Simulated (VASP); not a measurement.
# Co (Pm-3m) in VASP: notebook

The runs below take Co through single point, relaxation of cell and atoms, with LDA.

Program: VASP 6.6.1. These are calculated values, not measurements. Logs are shortened: lines on timing, memory, paths and dates and some standing lists are left out, and cuts for length are marked.

**1. Starting point**

The structure is cubic, space group Pm-3m (No. 221). Conventional cell: a = 2.225 Å, b = 2.225 Å, c = 2.225 Å, α = 90.00°, β = 90.00°, γ = 90.00°. Co (site symmetry m-3m) is surrounded by 6 Co at 2.22 Å.

This isn't the form of Co at room conditions, which is hcp.

**2. Single point, LDA**

INCAR reads:

```
PREC = Accurate
ENCUT = 520
EDIFF = 1E-6
ISMEAR = -1
SIGMA = 0.1
LREAL = F
LASPH = T
NELM = 80
ALGO = Normal
ISIF = 2
LWAVE = F
LCHARG = T
LELF = T
LVHAR = T
NBANDS = 10
```

KPOINTS reads:

```
regular mesh
0
Gamma
  23 23 23
```

POSCAR reads:

```
Co
1.0
    2.2247716226      0.0000000000      0.0000000000
    0.0000000000      2.2247716226      0.0000000000
    0.0000000000      0.0000000000      2.2247716226
Co
1
Direct
    0.0000000000      0.0000000000      0.0000000000
```

Potentials or basis: VASP PAW LDA potentials, release 64 (Co).

Launch:

```
cat potpaw_LDA.64/Co/POTCAR > POTCAR
mpirun -np 1 vasp_std > vasp.out
```

OUTCAR:

```text
PREC = Accurate
   ENCUT = 520
   EDIFF = 1E-6
   ISMEAR = -1
   LREAL = F
   LASPH = T
   NELM = 80
   ISIF = 2

 ion  position               nearest neighbor table
   1  0.000  0.000  0.000-

  LATTYP: Found a simple cubic cell.
 ALAT       =     2.2247716226

  Lattice vectors:

 A1 = (   2.2247716226,   0.0000000000,   0.0000000000)
 A2 = (   0.0000000000,   2.2247716226,   0.0000000000)
 A3 = (   0.0000000000,   0.0000000000,   2.2247716226)

Analysis of symmetry for initial positions (statically):
=====================================================================
 Subroutine PRICEL returns:
 Original cell was already a primitive cell.

 Routine SETGRP: Setting up the symmetry group for a
 simple cubic supercell.

 Subroutine GETGRP returns: Found 48 space group operations
 (whereof 48 operations were pure point group operations)
 out of a pool of 48 trial point group operations.

The static configuration has the point symmetry O_h .

Analysis of symmetry for dynamics (positions and initial velocities):
=====================================================================
 Subroutine PRICEL returns:
 Original cell was already a primitive cell.

 Routine SETGRP: Setting up the symmetry group for a
 simple cubic supercell.

 Subroutine GETGRP returns: Found 48 space group operations
 (whereof 48 operations were pure point group operations)
 out of a pool of 48 trial point group operations.

The dynamic configuration has the point symmetry O_h .

 Subroutine INISYM returns: Found 48 space group operations
 (whereof 48 operations are pure point group operations),
 and found     1 'primitive' translations

----------------------------------------------------------------------------------------

                                     Primitive cell

  volume of cell :      11.0117

  direct lattice vectors                    reciprocal lattice vectors
     2.224771623  0.000000000  0.000000000     0.449484338  0.000000000  0.000000000
     0.000000000  2.224771623  0.000000000     0.000000000  0.449484338  0.000000000
     0.000000000  0.000000000  2.224771623     0.000000000  0.000000000  0.449484338

  length of vectors
     2.224771623  2.224771623  2.224771623     0.449484338  0.449484338  0.449484338

  position of ions in fractional coordinates (direct lattice)
[... 79 lines left out ...]
   EDIFFG = 0.1E-04   stopping-criterion for IOM
   NSW    =      0    number of steps for IOM
   IBRION =     -1    ionic relax: 0-MD 1-quasi-New 2-CG
   NFREE  =      0    steps in history (QN), initial steepest desc. (CG)
   ISIF   =      2    stress and relaxation
   ISYM   =      2    0-nonsym 1-usesym 2-fastsym
   POTIM  = 0.5000    time-step for ionic-motion
   TEBEG  =    0.0;   TEEND  =   0.0 temperature during run
   PSTRESS=    0.0 pullay stress
   NELECT =       9.0000    total number of electrons
   NUPDOWN=      -1.0000    fix difference up-down
   EMIN   =  10.00;   EMAX   =-10.00  energy-range for DOS
   EFERMI =   0.00;   METHOD = LEGACY
   ISMEAR =    -1;   SIGMA  =   0.10  broadening in eV -4-tet -1-fermi 0-gaus
   EFERMI_NEDOS =   21; number of points for ismear=-14 and -15
   IALGO  =     38    algorithm
   IMIX   =      4    mixing-type and parameters
     AMIX     =   0.40;   BMIX     =  1.00
     AMIX_MAG =   1.60;   BMIX_MAG =  1.00
  volume/ion in A,a.u.               =      11.01        74.31
  Fermi-wavevector in a.u.,A,eV,Ry     =   1.530630  2.892471 31.876114  2.342828
  Thomas-Fermi vector in A             =   2.638086
   LORBIT       =      0    0 simple, 1 ext, 2 COOP (PROOUT), +10 PAW based schemes
   GGA     = CA    functional components
   LHFCALC =     F    Hartree Fock is set to
   AEXX    =    0.0000 exact exchange contribution
   IVDW    =     0    specifies the selected vdW correction
   LEPSILON=     F    determine dielectric tensor
   LRPA    =     F    only Hartree local field effects (RPA)
 non-spin polarized calculation
  energy-cutoff  :      520.00
  volume of cell :       11.01
 maximum number of plane-waves:       305
 NGX is ok and might be reduce to    18
   NGX =  9   NGY =  9   NGZ =  9

 number of electron       8.9999994 magnetization

 Free energy of the ion-electron system (eV)
  ---------------------------------------------------
  ext. energy  EPLUGINS =         0.00000000
  ---------------------------------------------------
  free energy    TOTEN  =        -7.20147436 eV

  energy without entropy =       -7.11697848  energy(sigma->0) =       -7.15922642

 E-fermi :   9.7949     XC(G=0): -13.5463

 val. band max:        9.7946358713   @ k =   0.3478   0.2174   0.0000
 cond. band min:       9.7980258423   @ k =   0.3913   0.1739   0.1304
 fundamental gap:      0.0033899710
 Fermi energy:         9.7949377168

 k-point     1 :       0.0000    0.0000    0.0000
  band No.  band energies     occupation
      1       1.1198      2.00000
      2       5.7646      2.00000
      3       5.7646      2.00000
      4      10.3464      0.00802
      5      10.3464      0.00802
      6      10.3464      0.00802
      7      30.9924      0.00000
      8      30.9924      0.00000
      9      30.9924      0.00000
     10      35.3879      0.00000
[... 287 lines left out ...]
 k-point    24 :       0.0870    0.0870    0.0000
  band No.  band energies     occupation
      1       1.6171      2.00000
      2       5.8965      2.00000
      3       5.9970      2.00000
      4      10.1013      0.08928
      5      10.2152      0.02947
      6      10.2571      0.01948
      7      28.4179      0.00000
      8      29.0155      0.00000
      9      31.6954      0.00000
     10      36.1309      0.00000

 [... further k-points ...]

------------------------ aborting loop because EDIFF is reached ----------------------------------------

  FORCE on cell =-STRESS in cart. coord.  units (eV):
  Direction    XX          YY          ZZ          XY          YZ          ZX
  --------------------------------------------------------------------------------------
  -------------------------------------------------------------------------------------
  Total       -0.0648898     -0.0648898     -0.0648898      0.0000000      0.0000000     -0.0000000
  in kB       -9.4412798     -9.4412798     -9.4412798      0.0000000      0.0000000     -0.0000000
  external PRESSURE =      -9.4412798 kB  Pullay stress =       0.0000000 kB

 VOLUME and BASIS-vectors are now :
 -----------------------------------------------------------------------------
  energy-cutoff  :      520.00
  volume of cell :       11.01
      direct lattice vectors                 reciprocal lattice vectors
     2.224771623  0.000000000  0.000000000     0.449484338  0.000000000  0.000000000
     0.000000000  2.224771623  0.000000000     0.000000000  0.449484338  0.000000000
     0.000000000  0.000000000  2.224771623     0.000000000  0.000000000  0.449484338

 POSITION                                       TOTAL-FORCE (eV/Angst)
 -----------------------------------------------------------------------------------
      0.00000      0.00000      0.00000         0.000000      0.000000      0.000000
 -----------------------------------------------------------------------------------
    total drift:                                0.000000      0.000000      0.000000

  FREE ENERGIE OF THE ION-ELECTRON SYSTEM (eV)
  ---------------------------------------------------
  free  energy   TOTEN  =        -7.2014743564 eV

  energy  without entropy=       -7.1169784783  energy(sigma->0) =       -7.15922642
```

Wall time 18 s (1 thread of Intel Xeon Platinum 8559C (Emerald Rapids), shared host); peak memory 0.14 GiB.

Results:

| Item | Value |
| --- | --- |
| Free energy | -7.2015 eV |
| Pressure | -0.9 GPa |
| Band gap on the k mesh | none (metal or under the smearing width) |

Levels at points of the mesh, in eV from the Fermi level:
| k point | band 3 | band 4 | band 5 | band 6 | band 7 | band 8 |
| --- | --- | --- | --- | --- | --- | --- |
| (0.00, 0.00, 0.00) | -4.03 | 0.55 | 0.55 | 0.55 | 21.20 | 21.20 |

Caveat: the run has no spin polarisation. Spin polarisation is off, so any magnetic state and its effect on volume and gap are missing.

**3. Single point, LDA**

INCAR reads:

```
SYSTEM = Co
PREC = Accurate
ENCUT = 520
EDIFF = 1E-6
ISMEAR = -1
SIGMA = 0.1
LREAL = .FALSE.
LASPH = .TRUE.
NELM = 80
ALGO = Normal
ISIF = 2
LWAVE = .FALSE.
LCHARG = .FALSE.
NBANDS = 10
```

KPOINTS reads:

```
Automatic mesh
0
G
  14 14 14
  0 0 0
```

POSCAR is that of step 2.

Potentials or basis: VASP PAW LDA potentials, release 64 (Co).

Launch:

```
cat potpaw_LDA.64/Co/POTCAR > POTCAR
mpirun -np 1 vasp_std > vasp.out
```

Run time: 7.4 s. Hardware: 1 thread of Intel Xeon Platinum 8559C (Emerald Rapids), shared host; peak memory 0.12 GiB.

It converged, with:

| Item | Value |
| --- | --- |
| Free energy | -7.2031 eV |
| Pressure | -1.0 GPa |
| Band gap on the k mesh | none (metal or under the smearing width) |

Levels at points of the mesh, in eV from the Fermi level:
```csv
k point,band 1,band 2,band 3,band 4,band 5,band 6,band 7,band 8,band 9
"(0.00, 0.00, 0.00)",-8.68,-4.04,-4.04,0.55,0.55,0.55,21.19,21.19,21.19
"(0.50, 0.00, 0.00)",-4.19,-3.43,-1.29,-0.95,-0.95,0.68,5.34,25.11,28.55
"(0.50, 0.50, 0.00)",-4.96,-2.88,-0.64,-0.64,1.55,5.83,5.83,12.67,14.25
"(0.50, 0.50, 0.50)",-3.66,-3.66,-3.66,1.63,1.63,13.58,13.58,13.58,13.78
```

Caveat: the run has no spin polarisation. Spin polarisation is off, so any magnetic state and its effect on volume and gap are missing.

**4. Relaxation of cell and atoms, LDA**

This run uses another cell than the first one, of 11.96 Å³/atom, 1.086 times its volume.

INCAR reads:

```
SYSTEM = Co
PREC     = Accurate       ! precision mode
ENCUT    = 600            ! plane-wave cutoff, eV
EDIFF    = 1E-7           ! SCF threshold, eV
ISMEAR   = -1             ! smearing method
SIGMA    = 0.1            ! smearing width, eV
LREAL    = .False.        ! projectors in reciprocal space
LASPH    = .True.         ! aspherical terms in the spheres
NELM     = 100            ! most SCF steps
ALGO     = Normal         ! electronic algorithm
ISIF     = 3              ! what is computed and relaxed
LWAVE    = .False.        ! write WAVECAR
LCHARG   = .False.        ! write CHGCAR
GGA      = CA             ! functional
IBRION   = 2              ! ionic algorithm
NSW      = 80             ! ionic steps
EDIFFG   = -0.01          ! ionic threshold
```

KPOINTS reads:

```
regular mesh
0
Gamma
  14 14 14
  0 0 0
```

POSCAR reads:

```
Co
1.0
    2.2868488050      0.0000000000      0.0000000000
    0.0000000000      2.2868488050      0.0000000000
    0.0000000000      0.0000000000      2.2868488050
Co
1
Direct
    0.0000000000      0.0000000000      0.0000000000
```

Launch:

```
cat potpaw_LDA.64/Co/POTCAR > POTCAR
mpirun -np 1 vasp_std > vasp.out
```

Wall time 15 s (1 thread of Intel Xeon Platinum 8559C (Emerald Rapids), shared host); peak memory 0.13 GiB.

The run converged. Its results:

```
Free energy                            : -7.2037 eV
Relaxed volume                         : 10.96 Å³/atom
Relaxed cell                           : a = 2.221 Å, b = 2.221 Å, c = 2.221 Å, α = 90.00°, β = 90.00°, γ = 90.00°
Space group after relaxing (to 0.05 Å) : Pm-3m (No. 221)
Energy gained by relaxing              : 55.2 meV/atom
Ionic steps                            : 4
Pressure after relaxing                : 0.0 GPa
Band gap on the k mesh                 : none (metal or under the smearing width)
```

The path:
```csv
step,energy change (eV),largest force (eV/Å),pressure (GPa),volume (Å³)
1,0.0000,0.0000,-16.23,11.96
2,0.0178,0.0000,26.23,9.98
3,-0.0552,0.0000,-0.38,10.97
4,-0.0552,0.0000,0.02,10.96
```

Final structure:
```
CELL_PARAMETERS angstrom
2.22095 0.00000 0.00000
0.00000 2.22095 0.00000
0.00000 0.00000 2.22095
ATOMIC_POSITIONS crystal
Co 0.00000 0.00000 0.00000
```

Levels at points of the mesh, in eV from the Fermi level:
| k point | band 1 | band 2 | band 3 | band 4 | band 5 | band 6 | band 7 | band 8 |
| --- | --- | --- | --- | --- | --- | --- | --- | --- |
| (0.00, 0.00, 0.00) | -8.71 | -4.07 | -4.07 | 0.55 | 0.55 | 0.55 | 21.26 | 21.26 |
| (0.50, 0.00, 0.00) | -4.21 | -3.45 | -1.31 | -0.96 | -0.96 | 0.69 | 5.38 | 25.15 |
| (0.50, 0.50, 0.00) | -5.00 | -2.90 | -0.65 | -0.65 | 1.56 | 5.85 | 5.85 | 12.70 |
| (0.50, 0.50, 0.50) | -3.69 | -3.69 | -3.69 | 1.64 | 1.64 | 13.64 | 13.64 | 13.64 |

Caveat: the run has no spin polarisation. Spin polarisation is off, so any magnetic state and its effect on volume and gap are missing.

**5. Summary**

| task | cell | k mesh | cutoff (eV) | gap on the mesh (eV) | pressure (GPa) |
| --- | --- | --- | --- | --- | --- |
| single point | Pm-3m, 11.01 Å³/atom | 23 × 23 × 23 | 520 | none | -0.9 |
| single point | Pm-3m, 11.01 Å³/atom | 14 × 14 × 14 | 520 | none | -1.0 |
| relaxation of cell and atoms | relaxed | 14 × 14 × 14 | 600 | none | 0.0 |

Alike in all rows: level LDA; potentials or basis VASP PAW LDA potentials, release 64 (Co); no spin polarisation; smearing fermi-dirac 0.1 eV.

Caveats: the run has no spin polarisation.

Total energies depend on the potentials used, so only differences within one code and one set of settings carry meaning.
